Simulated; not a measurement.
Run on InP (wurtzite type): DFT, PBE, all-electron LAPW, scalar-relativistic. This run: single point at the cell that PAW relaxed from the wurtzite type at 16 GPa.

The cell comes from a relaxation on PAW files under the same functional, begun from a prototype that needn't be the stable phase.

Command: `dft run input.yaml --threads 1 --pin off --max-ram 3584MiB --backend cpu --events-out ev --progress --plain --runs-dir out` It took 32 s on 1 thread of Intel(R) Xeon(R) 6975P-C (Granite Rapids), with other jobs on the host, peak memory 0.52 GiB.

```yaml
crystal:
  lattice:
    - [3.9552746225, 0.0, 0.0]
    - [-1.9776373113, 3.425368302, 0.0]
    - [0.0, 0.0, 6.5294532505]
  atoms:
    - { symbol: In, position: [0.3333333333, 0.6666666667, 0.001686152] }
    - { symbol: In, position: [0.6666666667, 0.3333333333, 0.501686152] }
    - { symbol: P, position: [0.3333333333, 0.6666666667, 0.374313848] }
    - { symbol: P, position: [0.6666666667, 0.3333333333, 0.874313848] }
kpoints:
  mp_grid: { grid: [9, 9, 5] }
scf:
  occupations: { method: fermi_dirac, width: 0.05 }
hamiltonian:
  xc: pbe
  pseudopotentials: { kind: all_electron, lapw: { basis_error: 0.0005 } }
output:
  forces: true
  stress: true
  eigenvalues: true
  populations: true
```

Output:

```
In: projections on atomic orbitals take those of the free atom 1s2 2s2 2p6 3s2 3p6 3d10 4s2 4p6 4d10 5s2 5p1, of charge +0.00 (hamiltonian.pseudopotentials.projection_atoms)
P: projections on atomic orbitals take those of the free atom 1s2 2s2 2p6 3s2 3p3, of charge +0.00 (hamiltonian.pseudopotentials.projection_atoms)
LAPW: plane waves up to 8.846 Å⁻¹, error target 5.0e-4 eV per atom; small_component_spin mean_spin; P in spheres of 1.071 Å, 13 of its electrons in bands, Dirac shells []; In in spheres of 1.359 Å, 21 of its electrons in bands, Dirac shells [] (how accurate: hamiltonian.pseudopotentials.lapw.basis_error, Limitations)
Engine: dft
Pseudopotentials: kind: all_electron
Pseudopotential: In, LAPW, valence charge 21, lapw/all_electron/scalar/gaussian/In, Koelling and Harmon's equation, gaussian nucleus
Pseudopotential: P, LAPW, valence charge 13, lapw/all_electron/scalar/gaussian/P, Koelling and Harmon's equation, gaussian nucleus
Functional definition: PBE
  parameter kappa = 0.804
  parameter beta = 0.06672455060314922
  exchange = pbe_x(kappa = kappa, mu = beta*pi^2/3)
  correlation = pbe_c(beta = beta)
Crystal: 4 atoms, lattice volume = 88.463 Å³
Basis set: ecut = 298.1109072782569 eV, 1039 PW (Γ), exchange–correlation at level 2
Bands: 41, of which v1, the nominal top of the filled ones, is band 34 counted from 1 (33 counted from 0)
Symmetry: 12 space group operations
Space group: P63mc (ITA 186), of the structure as read, at distance tolerance 4.5e-5 Å
k-points: 36 of 405 (time reversal used)
Non-local potential: In, projectors of the file, none
Non-local potential: P, projectors of the file, none
Initial density: superposition of atomic densities (chi_scale 0.1, normalization cell, long waves kept (reshape's long-wave potential 0.00 eV rms))
Initial wavefunctions: plane waves of lowest kinetic energy (no species holds an atomic orbital)
Functional: x = pbe(κ = 0.804, μ = 0.2195149727645171), c = pbe(β = 0.06672455060314922)
iter 1 solved again at ethr=3.97e-3 eV; its pass at ethr=1.00e-1 eV (dr2=2.70e0 eV) is discarded
SCF iter   1: F=—  HF=-338711.059879 eV  |F-HF|=—  |Δ(HF+E_count)|=         —  Δρ=4.20e-2  dr2=2.71e0  ethr=3.97e-3  ⟨swp⟩=2.0  Hψ=9964  notcnv=0
preconditioner: auto → Resta (q_TF=auto, 2.611 Å⁻¹)  ε∞=3.7  [insulator: Δε(μ)=1.824 eV  Ē_g=14.460 eV  σ=0.050 eV  W_gap=1.00  n_scr=22 (ndim 8)  ℏωp=23.7 eV  f_vac=0.023  D(μ)=0.00/eV (n_scr^D=0)  ε∞_Penn≈3.7]
SCF iter   2: F=—  HF=-338710.227918 eV  |F-HF|=—  |Δ(HF+E_count)|=   8.32e-1  Δρ=1.99e-2  dr2=5.50e-1  ethr=3.97e-3  ⟨swp⟩=2.1  Hψ=4334  notcnv=0
SCF iter   3: F=—  HF=-338710.114016 eV  |F-HF|=—  |Δ(HF+E_count)|=   1.14e-1  Δρ=7.95e-3  dr2=8.70e-2  ethr=8.09e-4  ⟨swp⟩=2.3  Hψ=4336  notcnv=0
SCF iter   4: F=—  HF=-338710.108578 eV  |F-HF|=—  |Δ(HF+E_count)|=         —  Δρ=2.55e-3  dr2=9.48e-3  ethr=1.28e-4  ⟨swp⟩=2.0  Hψ=4324  notcnv=0
the basis was enlarged: its passes take 1.1 MiB over the memory plan, 1 of 1 planned eigensolver slots
iter 5 solved again at ethr=1.31e-6 eV; its pass at ethr=1.39e-5 eV (dr2=8.94e-4 eV) is discarded
SCF iter   5: F=—  HF=-338710.108617 eV  |F-HF|=—  |Δ(HF+E_count)|=   3.93e-5  Δρ=8.49e-4  dr2=8.94e-4  ethr=1.31e-6  ⟨swp⟩=2.0  Hψ=7119  notcnv=0
SCF iter   6: F=—  HF=-338710.109788 eV  |F-HF|=—  |Δ(HF+E_count)|=   1.17e-3  Δρ=2.45e-4  dr2=8.29e-5  ethr=1.31e-6  ⟨swp⟩=3.0  Hψ=4407  notcnv=0
SCF iter   7: F=—  HF=-338710.109934 eV  |F-HF|=—  |Δ(HF+E_count)|=   1.46e-4  Δρ=4.99e-5  dr2=2.96e-6  ethr=1.22e-7  ⟨swp⟩=3.0  Hψ=4362  notcnv=0
SCF iter   8: F=—  HF=-338710.109941 eV  |F-HF|=—  |Δ(HF+E_count)|=   7.02e-6  Δρ=1.28e-5  dr2=1.88e-7  ethr=4.35e-9  ⟨swp⟩=3.0  Hψ=4362  notcnv=0
SCF iter   9: F=-338710.109941 eV  HF=-338710.109941 eV  |F-HF|=1.41e-8  |Δ(HF+E_count)|=   3.22e-7  Δρ=4.25e-6  dr2=1.82e-8  ethr=2.77e-10  ⟨swp⟩=3.0  Hψ=4365  notcnv=0
SCF 1 converged in 9 iterations: F = -338710.109941 eV  dr2 = 1.82e-8
the search or the solves at the SCF's close seem to have found levels that the self-consistency loop had missed (the run counts 1). By its estimate they hold under 1e-12 electrons; where the run keeps them, the occupations were computed again with them
SCF converged after 9 iterations
Free energy (F): -338710.109941 eV
Harris-Foulkes:  -338710.109941 eV  (|F-HF|=1.41e-8)
Internal energy: -338710.109941 eV  (E = F + TS)
E sigma→0 (E₀):  -338710.109941 eV
Fermi energy:    11.962079 eV
--- Per-component energies (eV) ---
  E_band       = -3044.436276
  E_kinetic    = 354683.405286
  E_xc         = -9974.797953
  E_electrostatic = -683418.717274  (all electrons and nuclei)
  E_smearing   = -0.000000  (= −TS)
  E_closure    = 0.000000  (closes the sum)
  E_atoms      = -338694.100851  (free atoms, spherical and without spin; not in F)
  Σ components = -338710.109941   (vs F -338710.109941, Δ=0.00e0)
  Basis errors (estimates in eV, not in F): energy 2.2e-4 per atom: plane waves 2.0e-4 (1.2e-4 summed), levels above the bands 1.8e-49, relativity 1.5e-8, radial functions 2.2e-5, core shells 3.2e-7; eigenvalues (radial functions only) 5.4e-7; not estimated: angular momenta, meshes, grids; target (lapw.basis_error) 5.0e-4; muffin-tin radii P 1.071 Å, In 1.359 Å
--- Forces (eV/Å), atoms counted from 1 ---
  atom   1  In    -0.00000000     0.00000000     0.00004748
  atom   2  In     0.00000000    -0.00000000     0.00004748
  atom   3  P     -0.00000000     0.00000000    -0.00005541
  atom   4  P      0.00000000    -0.00000000    -0.00005541
  max |Σ_I F_I| component: 1.59e-5 eV/Å
--- Stress (GPa, compression-positive) ---
       15.984390       0.000000      -0.000000
        0.000000      15.984390       0.000000
       -0.000000       0.000000      15.986142
  P = ⅓ Tr σ = 15.9850 GPa (159.850 kbar)
--- Band table (eV; the first three rows and the last of 36) ---
  k-point 0: bands = ["-156.5367", "-156.5367", "-107.0077", "-107.0077", "-107.0023", "-107.0023", "-107.0022", "-107.0022", "-104.0304", "-104.0304", "-62.5225", "-62.5223", "-62.5223", "-62.5222", "-62.5222", "-62.5221", "-3.5718", "-3.3777", "-3.3625", "-3.3625", "-3.3280", "-3.3280", "-3.1713", "-3.1713", "-3.1191", "-3.1191", "-1.3411", "0.8461", "4.6217", "9.9841", "9.9841", "11.0361", "11.2242", "11.2242", "12.6857", "12.7850", "15.1473", "15.1473", "15.3946", "16.7999", "16.7999"]
  k-point 1: bands = ["-156.5367", "-156.5367", "-107.0077", "-107.0077", "-107.0023", "-107.0023", "-107.0022", "-107.0022", "-104.0304", "-104.0304", "-62.5225", "-62.5223", "-62.5223", "-62.5222", "-62.5222", "-62.5221", "-3.5551", "-3.3987", "-3.3602", "-3.3602", "-3.3321", "-3.3321", "-3.1655", "-3.1655", "-3.1232", "-3.1232", "-1.2019", "0.4886", "5.2067", "9.9162", "10.0819", "10.0819", "11.0775", "11.0775", "12.8891", "13.4822", "15.2535", "15.2535", "15.2969", "16.5466", "16.5466"]
  k-point 2: bands = ["-156.5367", "-156.5367", "-107.0077", "-107.0077", "-107.0023", "-107.0023", "-107.0023", "-107.0023", "-104.0304", "-104.0304", "-62.5224", "-62.5222", "-62.5222", "-62.5222", "-62.5222", "-62.5222", "-3.5098", "-3.4505", "-3.3529", "-3.3529", "-3.3422", "-3.3422", "-3.1511", "-3.1511", "-3.1350", "-3.1350", "-0.8010", "-0.1913", "6.5519", "8.2086", "10.3539", "10.3539", "10.7297", "10.7297", "13.1945", "13.6141", "15.5630", "15.5630", "16.0352", "16.0352", "16.0895"]
  k-point 35: bands = ["-156.5367", "-156.5367", "-107.0077", "-107.0077", "-107.0023", "-107.0023", "-107.0023", "-107.0023", "-104.0304", "-104.0304", "-62.5226", "-62.5226", "-62.5225", "-62.5225", "-62.5222", "-62.5222", "-3.5999", "-3.5999", "-3.2946", "-3.2703", "-3.2703", "-3.2667", "-3.1605", "-3.1503", "-3.1503", "-3.1472", "1.5351", "1.5351", "4.9318", "4.9318", "7.0146", "7.5606", "9.2637", "9.2637", "14.0818", "14.0818", "15.0124", "16.4884", "17.2082", "17.2082", "18.8406"]
--- Löwdin populations: 4 sites ---
  site symbol       q [e]
     0     In     48.7048
     1     In     48.7048
     2      P     15.2523
     3      P     15.2523
  spilling = 0.000671 (of n_electrons = 128.000000)
```

populations.tsv:

```
# site	symbol	l	j	q
# orbitals = lowdin
# n_electrons = 128.000000
# spilling = 0.000671
# projection_atom_In: 1s2 2s2 2p6 3s2 3p6 3d10 4s2 4p6 4d10 5s2 5p1
# projection_atom_P: 1s2 2s2 2p6 3s2 3p3
0	In	0_1S	-	1.999998
0	In	0_2S	-	1.999919
0	In	0_3S	-	1.998751
0	In	0_4S	-	1.981979
0	In	0_5S	-	0.964786
0	In	1_2P	-	5.999999
0	In	1_3P	-	5.999923
0	In	1_4P	-	5.990387
0	In	1_5P	-	1.798646
0	In	2_3D	-	9.999998
0	In	2_4D	-	9.970376
1	In	0_1S	-	1.999998
1	In	0_2S	-	1.999919
1	In	0_3S	-	1.998751
1	In	0_4S	-	1.981979
1	In	0_5S	-	0.964786
1	In	1_2P	-	5.999999
1	In	1_3P	-	5.999923
1	In	1_4P	-	5.990387
1	In	1_5P	-	1.798646
1	In	2_3D	-	9.999998
1	In	2_4D	-	9.970376
2	P	0_1S	-	1.999775
2	P	0_2S	-	1.983654
2	P	0_3S	-	1.374171
2	P	1_2P	-	5.997713
2	P	1_3P	-	3.896991
3	P	0_1S	-	1.999775
3	P	0_2S	-	1.983654
3	P	0_3S	-	1.374171
3	P	1_2P	-	5.997713
3	P	1_3P	-	3.896991
```

Next run (single point at the cell that PAW relaxed from the NiAs type at 16 GPa), as changes to the input before:

```diff
   lattice:
-    - [3.9552746225, 0.0, 0.0]
-    - [-1.9776373113, 3.425368302, 0.0]
-    - [0.0, 0.0, 6.5294532505]
+    - [3.657074488, 0.0, 0.0]
+    - [-1.828537244, 3.1671194102, 0.0]
+    - [0.0, 0.0, 6.3879031682]
   atoms:
-    - { symbol: In, position: [0.3333333333, 0.6666666667, 0.001686152] }
-    - { symbol: In, position: [0.6666666667, 0.3333333333, 0.501686152] }
-    - { symbol: P, position: [0.3333333333, 0.6666666667, 0.374313848] }
-    - { symbol: P, position: [0.6666666667, 0.3333333333, 0.874313848] }
+    - { symbol: In, position: [0.0, 0.0, 0.0] }
+    - { symbol: In, position: [0.0, 0.0, 0.5] }
+    - { symbol: P, position: [0.3333333333, 0.6666666667, 0.25] }
+    - { symbol: P, position: [0.6666666667, 0.3333333333, 0.75] }
 kpoints:
-  mp_grid: { grid: [9, 9, 5] }
+  mp_grid: { grid: [10, 10, 6] }
 scf:
```

Results part of the output:

```
SCF 1 converged in 9 iterations: F = -338709.122126 eV  dr2 = 5.36e-8
SCF converged after 9 iterations
Free energy (F): -338709.122126 eV
Harris-Foulkes:  -338709.122126 eV  (|F-HF|=6.40e-9)
Internal energy: -338709.112859 eV  (E = F + TS)
E sigma→0 (E₀):  -338709.117492 eV
Entropy (-TS):   -0.009267 eV (-2.317 meV/atom)
Fermi energy:    14.257758 eV
--- Per-component energies (eV) ---
  E_band       = -2843.364939
  E_kinetic    = 354677.491762
  E_xc         = -9974.614092
  E_electrostatic = -683411.990529  (all electrons and nuclei)
  E_smearing   = -0.009267  (= −TS)
  E_closure    = 0.000000  (closes the sum)
  E_atoms      = -338694.100851  (free atoms, spherical and without spin; not in F)
  Σ components = -338709.122126   (vs F -338709.122126, Δ=0.00e0)
  Basis errors (estimates in eV, not in F): energy 1.9e-4 per atom: plane waves 1.7e-4 (9.1e-5 summed), levels above the bands 5.8e-54, relativity 3.5e-9, radial functions 2.2e-5, core shells 1.9e-8; eigenvalues (radial functions only) 8.6e-7; not estimated: angular momenta, meshes, grids; target (lapw.basis_error) 5.0e-4; muffin-tin radii P 1.154 Å, In 1.493 Å
--- Forces (eV/Å), atoms counted from 1 ---
  atom   1  In    -0.00000000    -0.00000000    -0.00000000
  atom   2  In     0.00000000    -0.00000000     0.00000000
  atom   3  P     -0.00000000    -0.00000000     0.00000000
  atom   4  P     -0.00000000     0.00000000     0.00000000
  max |Σ_I F_I| component: 4.63e-18 eV/Å
--- Stress (GPa, compression-positive) ---
       15.990610      -0.000000       0.000000
        0.000000      15.990610       0.000000
        0.000000       0.000000      15.980688
  P = ⅓ Tr σ = 15.9873 GPa (159.873 kbar)
--- Band table (eV; the first three rows and the last of 56) ---
  k-point 0: bands = ["-153.6632", "-153.6632", "-104.1463", "-104.1463", "-104.1352", "-104.1352", "-104.1352", "-104.1352", "-101.0779", "-101.0776", "-59.5766", "-59.5716", "-59.5716", "-59.5710", "-59.5710", "-59.5689", "-0.5420", "-0.4116", "-0.4116", "-0.2802", "-0.2802", "-0.2543", "-0.2543", "-0.1250", "-0.1114", "-0.1114", "1.0245", "3.3220", "6.4619", "13.2280", "13.8793", "13.8793", "14.6825", "14.6825", "15.5059", "17.1154", "19.2571", "19.2571", "20.4008", "20.9875", "20.9875"]
  k-point 1: bands = ["-153.6632", "-153.6632", "-104.1463", "-104.1463", "-104.1352", "-104.1352", "-104.1352", "-104.1352", "-101.0779", "-101.0776", "-59.5761", "-59.5716", "-59.5716", "-59.5711", "-59.5711", "-59.5694", "-0.5108", "-0.4000", "-0.4000", "-0.2861", "-0.2861", "-0.2480", "-0.2480", "-0.1505", "-0.1244", "-0.1244", "1.1121", "3.0081", "6.9392", "12.3745", "13.9416", "13.9416", "14.6406", "14.6406", "16.2305", "17.1953", "19.2340", "19.2340", "20.1835", "20.4379", "20.4379"]
  k-point 2: bands = ["-153.6632", "-153.6632", "-104.1463", "-104.1463", "-104.1352", "-104.1352", "-104.1352", "-104.1352", "-101.0778", "-101.0777", "-59.5747", "-59.5715", "-59.5715", "-59.5712", "-59.5712", "-59.5708", "-0.4285", "-0.3699", "-0.3699", "-0.3042", "-0.3042", "-0.2289", "-0.2289", "-0.2214", "-0.1576", "-0.1576", "1.3768", "2.3963", "8.0375", "10.9083", "14.1078", "14.1078", "14.5154", "14.5154", "17.1967", "17.3982", "19.2323", "19.2323", "19.7818", "19.7818", "19.8937"]
  k-point 55: bands = ["-153.6632", "-153.6632", "-104.1463", "-104.1463", "-104.1352", "-104.1352", "-104.1352", "-104.1352", "-101.0777", "-101.0777", "-59.5726", "-59.5726", "-59.5724", "-59.5724", "-59.5722", "-59.5722", "-0.5651", "-0.5651", "-0.3676", "-0.3676", "-0.2201", "-0.2201", "-0.2112", "-0.2112", "-0.1589", "-0.1589", "4.7720", "4.7720", "7.8234", "7.8234", "9.5528", "9.5528", "13.5437", "13.5437", "15.7320", "15.7320", "16.8943", "16.8943", "21.0486", "21.0486", "22.5469"]
--- Löwdin populations: 4 sites ---
  site symbol       q [e]
     0     In     48.7244
     1     In     48.7244
     2      P     15.2207
     3      P     15.2207
  spilling = 0.000857 (of n_electrons = 128.000000)
```
